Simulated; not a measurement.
# PF2: competing structures

All numbers below come from DFT PBE+D3(BJ), scalar-relativistic, plane waves, PAW. Settings: cutoff 420 eV, Γ-centred meshes spaced at most about 0.3 Å⁻¹, and about 0.25 Å⁻¹ or finer for metals (2π included), Gaussian smearing. Spin is collinear in cells that carry moments; the others ran without spin or lost their moments.

Energies over the elements count from the elements' standard structures at the same level (F₂ as a molecule), with no fitted energy shifts. The references include black phosphorus.

Temperature and zero-point effects are left out. The comparison covers the computed candidates alone. Kohn–Sham gaps at this level usually fall short of measured ones. In P6/mmm at 11.3 Å³/atom, P-6m2, Fm-3m, P6/mmm at 10.5 Å³/atom an odd number of electrons in the primitive cell allows no gap without spin; a larger cell or a magnetic state could open one. A magnetic state wasn't ruled out in cells without spin, among them P6/mmm at 11.3 Å³/atom, P4_2/mnm, P-6m2, Fm-3m, P6/mmm at 10.5 Å³/atom. Another magnetic order may lie lower.

Invented guesses were relaxed alike, and ends that match in structure, energy and magnetic state were merged. ΔE counts from the first row. Coordination counts F atoms around P (those within 1.25 times the shortest such distance or 1.15 times the sum of covalent radii; the shortest distance is added where it is long for a bond). The ends were matched against large subsets of the Crystallography Open Database and the Materials Project, so a missing match doesn't prove that a structure is unreported.

```
#          reached from       type and space group  atoms  Å³/atom     coordination  ΔE (meV/atom)  gap on mesh (eV)           moments  in databases
1           random cell           P6/mmm (No. 191)      3     11.3   P 6 from 2.2 Å              0              0.00              none      no match
2  FeF2 type (P4_2/mnm)         P4_2/mnm (No. 136)      6     16.4              P 2             96              0.00              none      no match
3     MoS2 type (P-6m2)            P-6m2 (No. 187)      3     12.9   P 6 from 2.2 Å            172              0.00              none      no match
4           random cell         P4_2/mmc (No. 131)      6     32.8   P 4 from 2.0 Å            254              0.51  parallel, 0.3 μB      no match
5     Rb2S type (Fm-3m)  fluorite, Fm-3m (No. 225)      3     12.8   P 8 from 2.3 Å            358              0.00              none      no match
6   DyHg2 type (P6/mmm)           P6/mmm (No. 191)      3     10.5  P 12 from 2.5 Å            611              0.00              none      no match
7    YbNi2 type (Fd-3m)            Fd-3m (No. 227)      6     10.9  P 12 from 2.6 Å           1155              0.00  parallel, 0.3 μB      no match
```

The lowest: Space group P6/mmm (No. 191), hexagonal, a = 3.788 Å, c = 2.723 Å. P has 6 F at 2.19 Å and 2 P at 2.72 Å; around F lie 3 F at 2.19 Å, 3 P at 2.19 Å and 2 F at 2.72 Å. Its energy over the elements is −1.01 eV/atom. It lies below the elements, which doesn't yet make it stable against other compounds or structures. An observed structure of this formula, if there is one, may be missing.

```xyz
3
Lattice="3.7875 0.0000 0.0000 -1.8938 3.2801 0.0000 0.0000 0.0000 2.7234" Properties=species:S:1:pos:R:3 pbc="T T T"
P     0.0000    0.0000    1.3617
F     0.0000    2.1867    1.3617
F     1.8938    1.0934    1.3617
```

The second: Space group P4_2/mnm (No. 136), tetragonal, a = 4.591 Å, c = 4.677 Å. P is surrounded by 2 F at 1.74 Å; F has 1 P at 1.74 Å. Counting F atoms around P, the first has P 6 from 2.2 Å and the second has P 2. Cells relaxed within their symmetry can be saddle points.

```
CELL_PARAMETERS angstrom
4.59111 0.00000 0.00000
0.00000 4.59111 0.00000
0.00000 0.00000 4.67656
ATOMIC_POSITIONS crystal
P 0.00000 0.00000 0.00000
P 0.50000 0.50000 0.50000
F 0.26767 0.26767 0.00000
F 0.23233 0.76767 0.50000
F 0.73233 0.73233 0.00000
F 0.76767 0.23233 0.50000
```

Some structure types and database cells were kept out of the candidates from the start, so a known form may be missing.
